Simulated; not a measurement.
All numbers below come from DFT PBE, scalar-relativistic, plane waves, PAW. All cells share a 420 eV cutoff and Γ-centred k meshes spaced at most about 0.3 Å⁻¹ (about 0.25 or finer for metals, 2π included). No spin polarisation.

These are static total energies at zero pressure.

Problem. Order these relaxed structures of ZnCd2Te3 by energy, lowest first, with the energy over the lowest of them.
A. Space group P3m1 (No. 156), trigonal, a = 4.571 Å, c = 11.257 Å. Around Zn lie 4 Te at 2.68–2.76 Å; around Cd on its first site lie 4 Te at 2.84–2.86 Å; Cd on its second site has 4 Te at 2.83–2.85 Å; Te on its first site has 4 Cd at 2.84–2.85 Å; 2 more sites not described.
B. Space group P-3m1 (No. 164), trigonal, a = 4.239 Å, c = 10.451 Å. Around Zn lie 6 Te at 2.92 Å; Cd has 6 Te at 3.04–3.06 Å; Te on a site of symmetry -3m is surrounded by 6 Cd at 3.04 Å; Te on a site of symmetry 3m is surrounded by 3 Zn at 2.92 Å and 3 Cd at 3.06 Å.

Solution. A (0 meV/atom), B (211 meV/atom). Counting Te atoms around Cd and Zn (those within 1.25 times the shortest such distance or 1.15 times the sum of covalent radii): A has Zn 4, Cd 4; B has Zn 6, Cd 6. Both come from invented guesses.

These runs have no spin–orbit coupling, which can matter for Te. Cells relaxed within their symmetry can be saddle points. Some candidate types were left out of the draw beforehand, so a known form may be missing.
